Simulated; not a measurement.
Theory: DFT PBE, scalar-relativistic, plane waves, PAW, and for the lanthanide a 4f-in-core norm-conserving potential. Settings: cutoff 660 eV, Γ-centred meshes spaced at most about 0.3 Å⁻¹, and about 0.25 Å⁻¹ or finer for metals (2π included), Gaussian smearing. No spin polarisation.

These are static total energies at zero pressure.

Two forms of Pr₃MgH₂ were relaxed alike.

1. Space group P-3m1 (No. 164), trigonal, a = 3.696 Å, c = 11.458 Å. Pr on a site of symmetry 3m has 3 H at 2.69 Å, 3 Mg at 3.45 Å and 9 Pr at 3.69–3.70 Å; Pr on a site of symmetry -3m has 6 H at 2.54 Å and 12 Pr at 3.69–3.70 Å; around Mg lie 6 Pr at 3.45 Å and 6 Mg at 3.70 Å; H has 6 Pr at 2.54–2.69 Å.

2. Space group P6/mmm (No. 191), hexagonal, a = 6.709 Å, c = 3.407 Å. Around Pr lie 4 H at 2.58 Å, 6 Pr at 3.35–3.41 Å and 4 Mg at 3.76 Å; Mg has 2 Mg at 3.41 Å, 12 Pr at 3.76 Å and 6 H at 3.87 Å; H has 6 Pr at 2.58 Å, 2 H at 3.41 Å, 3 Mg at 3.87 Å and 3 H at 3.87 Å.

Question: Which is lower in energy, and by how much?

Answer: Cell 1 is lower, by 64 meV/atom. Cell 1 has space group P-3m1 (No. 164), 22.6 Å³/atom and no gap on its mesh; cell 2 has space group P6/mmm (No. 191), 22.1 Å³/atom and no gap. Counting H atoms around Mg and Pr (those within 1.25 times the shortest such distance or 1.15 times the sum of covalent radii, 1.27 where that leaves under three; the shortest distance is added where it exceeds 1.18 times the sum of covalent radii; a slash parts the counts of unlike sites), cell 1 has Pr 3/6, Mg 6 from 4.8 Å and cell 2 has Pr 4, Mg 6 from 3.9 Å. Both come from invented guesses. The lowest form computed isn't among them: it has space group P4/mmm (No. 123), 21.8 Å³/atom and lies 46 meV/atom below the best shown.

With hydrogen, zero-point motion can shift such differences by 10 meV/atom or more. Cells relaxed within their symmetry can be saddle points. Some candidate types were left out of the draw beforehand, so a known form may be missing.

The lanthanide is trivalent by construction, without f bands, f moments or other valences.
